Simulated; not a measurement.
**A decomposition energy, worked out: Pd3PtS8**

Level of theory: DFT PBE, scalar-relativistic, plane waves, PAW. All cells share a 420 eV cutoff and Γ-centred k meshes spaced at most about 0.3 Å⁻¹ (2π included). No spin polarisation.

Energies over the elements count from the elements' standard structures at the same level, with no fitted energy shifts.

These are static total energies at zero pressure. Weakly bound directions are ill-defined at this level, which has no dispersion term (Pd3PtS8 P-3m1, PdS2 Pbca, PtS2 P-3m1). Spin–orbit coupling, which can matter for Pt, is left out. The reference form of S is held partly by dispersion forces, which this level lacks.

A trial structure of Pd3PtS8 (reached from: Pd and Pt ordered on cadmium iodide sites; relaxed: space group P-3m1 (No. 164), a = 7.123 Å, c = 6.413 Å) has a formation energy of -0.231 eV/atom. At its composition the lowest mixture among the elements and 9 reference phases computed alike (others may be missing) consists of these:

```
       phase             source  ΔE_f (eV/atom)
 PdS2 (Pbca)  Materials Project          -0.289
PtS2 (P-3m1)                COD          -0.374
```

Task: Write the balanced decomposition and find its energy per atom, per formula unit and per mole of formula units.

Result: Balancing Pd, Pt and S gives Pd3PtS8 → 3 PdS2 + PtS2. The left side holds 12 atoms, and the products take 9/12 (PdS2) and 3/12 (PtS2) of them. The mixture therefore lies at 9/12 × (-0.289) + 3/12 × (-0.374) = -0.310 eV/atom. The reaction energy is -0.310 − (-0.231) = -0.079 eV/atom. Times 12 atoms that is -0.948 eV per Pd3PtS8, and times 96.485 it is -91 kJ per mole of Pd3PtS8. Decomposition is downhill, so the trial structure is unstable against this mixture.
